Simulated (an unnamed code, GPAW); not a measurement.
# GaP with PBE in single-zeta orbitals from a Python script

These are simulated results from GPAW 26.7.0, not measurements. The cell was built from a prototype and was relaxed with r2SCAN in plane waves (unnamed code). Not every such cell is a known phase. All runs are without spin polarisation.

Space group P6_3mc (No. 186), hexagonal; a = 3.842 Å, c = 6.337 Å in the conventional setting, 20.25 Å³ an atom. Ga is surrounded by 4 P at 2.36–2.37 Å; P is surrounded by 4 Ga at 2.36–2.37 Å.

The basis is minimal: single zeta, one radial function for each shell that the log's basis lists. It describes the filled bands fairly and the empty ones poorly.

Input script:

```python
import json
from ase import Atoms
from gpaw import GPAW, PW, FermiDirac

atoms = Atoms(['Ga', 'Ga', 'P', 'P'],
              cell=[[3.842114, 0.0, -0.0], [-1.921057, 3.327368, 0.0], [-0.0, 0.0, 6.336987]],
              scaled_positions=[[0.333333, 0.666667, 0.000591], [0.666667, 0.333333, 0.500591], [0.333333, 0.666667, 0.374409], [0.666667, 0.333333, 0.874409]],
              pbc=True)
calc = GPAW(mode='lcao', basis='sz(dzp)', h=0.2, xc='PBE', kpts={'size': (6, 6, 4), 'gamma': True},
            occupations=FermiDirac(0.02), maxiter=100, legacy_gpaw=True, txt='gpaw.txt')
atoms.calc = calc
res = {'energy': atoms.get_potential_energy(force_consistent=True)}
res['electrons'] = calc.get_number_of_electrons()
res['k'] = calc.get_ibz_k_points().tolist()
res['levels'] = [calc.get_eigenvalues(kpt=i).tolist() for i in range(len(res['k']))]
points = [[0.0, 0.0, 0.0], [0.5, 0.0, 0.0], [0.333333, 0.333333, 0.0], [0.0, 0.0, 0.5], [0.5, 0.0, 0.5], [0.333333, 0.333333, 0.5]]
bands = calc.fixed_density(kpts=points, symmetry='off', txt='bands.txt')
res['points'] = [bands.get_eigenvalues(kpt=i).tolist() for i in range(len(points))]
json.dump(res, open('results.json', 'w'))
print('free energy (eV):', round(res['energy'], 5))
```

Command: `python run.py`.

The log gpaw.txt, trimmed of paths, versions and times, then the last line on the terminal. An iter line gives the energy in eV and the logarithms of the changes of orbitals (plane waves alone) and density (c: converged):

```
___ ___ ___ _ _ _
 |   |   |_  | | | |

 | | | | | . | | | |

 |__ |  _|___|_____|  26.7.0
 |___|_|

Input parameters:
  basis: sz(dzp)
  h: 0.2
  kpts: {gamma: True,
         size: (6, 6, 4)}
  maxiter: 100
  mode: lcao
  occupations: {fixmagmom: False,
                name: fermi-dirac,
                width: 0.02}
  xc: PBE

System changes: positions, numbers, cell, pbc, initial_charges, initial_magmoms

Initialize ...

species:
  Ga:
    name:    Gallium
    Z:       31.0
    valence: 3
    core:    28
    charge:  0.0  # [|e|]
    compensation charges:
      type: gauss
      rc: 0.37  # [Å]
      lmax: 2
    cutoffs:
      filter: 2.06  # [Å]
      core: 4.17  # [Å]
    projectors
    | kind |    occ | energy [eV] | rcut [Å] |

    |------|--------|-------------|----------|

    |   4s |  2.000 |      -8.945 |    1.164 |

    |   4p |  1.000 |      -2.580 |    1.164 |

    |    s |        |      18.266 |    1.164 |

    |    p |        |      24.631 |    1.164 |

    |    d |        |       0.000 |    1.164 |

    LCAO basis set for Ga:
      Name: sz(dzp)
      Number of radial functions: 2
      Number of spherical harmonics: 4
        l=0, rc=7.2656 Bohr: 4s-sz confined orbital
        l=1, rc=10.3438 Bohr: 4p-sz confined orbital
      Number of RI-basis functions 0

  P:
    name:    Phosphorus
    Z:       15.0
    valence: 5
    core:    10
    charge:  0.0  # [|e|]
    compensation charges:
      type: gauss
      rc: 0.30  # [Å]
      lmax: 2
    cutoffs:
      filter: 1.69  # [Å]
      core: 1.81  # [Å]
    projectors
    | kind |    occ | energy [eV] | rcut [Å] |

    |------|--------|-------------|----------|

    |   3s |  2.000 |     -13.968 |    0.953 |

    |   3p |  3.000 |      -5.506 |    0.953 |

    |    s |        |      13.244 |    0.953 |

    |    p |        |      21.705 |    0.953 |

    |    d |        |       0.000 |    0.953 |

    LCAO basis set for P:
      Name: sz(dzp)
      Number of radial functions: 2
      Number of spherical harmonics: 4
        l=0, rc=6.0938 Bohr: 3s-sz confined orbital
        l=1, rc=7.7031 Bohr: 3p-sz confined orbital
      Number of RI-basis functions 0

Reference energy: -124375.170375  # eV

Spin-paired calculation

Convergence criteria:
 Maximum [total energy] change in last 3 cyles: 0.0005 eV / valence electron
 Maximum integral of absolute [dens]ity change: 0.0001 electrons / valence electron
 Maximum integral of absolute [eigenst]ate change: 4e-08 eV^2 / valence electron
 Maximum number of scf [iter]ations: 100
 (Square brackets indicate name in SCF output, whereas a 'c' in
 the SCF output indicates the quantity has converged.)

Symmetries present (total): 1

  ( 1  0  0)
  ( 0  1  0)
  ( 0  0  1)

144 k-points: 6 x 6 x 4 Monkhorst-Pack grid + [1/12,1/12,1/8]
76 k-points in the irreducible part of the Brillouin zone
       k-points in crystal coordinates                weights
   0:     0.00000000    0.00000000    0.00000000          1/144
   1:     0.00000000    0.00000000    0.25000000          2/144
   2:     0.00000000    0.00000000    0.50000000          1/144
   3:     0.00000000    0.16666667   -0.25000000          2/144
   4:     0.00000000    0.16666667    0.00000000          2/144
   5:     0.00000000    0.16666667    0.25000000          2/144
   6:     0.00000000    0.16666667    0.50000000          2/144
   7:     0.00000000    0.33333333   -0.25000000          2/144
   8:     0.00000000    0.33333333    0.00000000          2/144
   9:     0.00000000    0.33333333    0.25000000          2/144
          ...
  75:     0.50000000    0.50000000    0.50000000          1/144

Wave functions: LCAO
  Diagonalizer: Serial LAPACK
  Atomic Correction: dense with blas
  Data-type: complex

Occupation numbers: Fermi-Dirac:
  width: 0.0200  # eV

Eigensolver
   LCAO using direct dense diagonalizer

Densities:
  Coarse grid: 16*16*32 grid
  Fine grid: 32*32*64 grid
  Total Charge: 0.000000

Density mixing:
  Method: separate
  Backend: msr1
  Linear mixing parameter: 0.05
  old densities: 10
  Width of damping distribution: 1.1
  Damping of long wavelength oscillations: 20

Hamiltonian:
  XC and Coulomb potentials evaluated on a 32*32*64 grid
  Using the PBE Exchange-Correlation functional
  Interpolation: tri-quintic (5. degree polynomial)
  Poisson solver: FastPoissonSolver using
    Stencil: 8*3+1=25 point O(h^6) finite-difference Laplacian
    FFT axes: [np.int64(0), np.int64(1), np.int64(2)]
    FST axes: []

XC parameters: PBE with 2 nearest neighbor stencil

Total number of cores used: 1

Number of atoms: 4
Number of atomic orbitals: 16
Number of bands in calculation: 14
Number of valence electrons: 16
Bands to converge: occupied
Positions:
   0 Ga    -0.000002    2.218246    0.003745    ( 0.0000,  0.0000,  0.0000)
   1 Ga     1.921059    1.109122    3.172239    ( 0.0000,  0.0000,  0.0000)
   2 P     -0.000002    2.218246    2.372625    ( 0.0000,  0.0000,  0.0000)
   3 P      1.921059    1.109122    5.541118    ( 0.0000,  0.0000,  0.0000)

Unit cell:
           periodic     x           y           z      points  spacing
  1. axis:    yes    3.842114    0.000000   -0.000000    16     0.2080
  2. axis:    yes   -1.921057    3.327368    0.000000    16     0.2080
  3. axis:    yes   -0.000000    0.000000    6.336987    32     0.1980

  Lengths:   3.842114   3.842114   6.336987
  Angles:   90.000000  90.000000 120.000002

Effective grid spacing dv^(1/3) = 0.2146

iter:   1   -16.426029        c
iter:   2   -16.389151        c -0.93
iter:   3   -16.230203        c -0.96
iter:   4   -16.227062        c -1.75
iter:   5   -16.226648c       c -2.24
iter:   6   -16.226642c       c -3.35
iter:   7   -16.226642c       c -3.73
iter:   8   -16.226642c       c -4.99c

Converged after 8 iterations.

Energy contributions relative to reference atoms: (reference = -124375.170375)

Kinetic:        +38.948360
Potential:      -33.486101
External:        +0.000000
XC:             -21.841487
Entropy (-ST):   -0.000000
Local:           +0.152587
SIC:             +0.000000
--------------------------
Free energy:    -16.226642
Extrapolated:   -16.226642

Showing only first 2 kpts
 Kpt  Band  Eigenvalues  Occupancy
  0     6      4.86972    2.00000
  0     7      4.86995    2.00000
  0     8      6.70717    0.00000
  0     9      6.82689    0.00000

  1     6      4.64174    2.00000
  1     7      4.64201    2.00000
  1     8      7.00662    0.00000
  1     9      7.69942    0.00000

Fermi level: 5.73858

Gap: 1.837 eV
Transition (v -> c):
  (s=0, k=0, n=7, [0.00, 0.00, 0.00]) -> (s=0, k=0, n=8, [0.00, 0.00, 0.00])
No difference between direct/indirect transitions

free energy (eV): -16.22664
```

The gap in the log is over the mesh alone; results.json adds the listed points. PBE in single-zeta orbitals gives a gap of 1.84 eV. On the same cell, plane-wave PBE (unnamed code, 12×12×4 k points and the special points) gives a gap of 1.37 eV and r2SCAN a gap of 1.74 eV; on shared hosts these took about 5.4 and 11 core-seconds on the 4-atom cell. Semilocal gaps usually lie below measured ones.
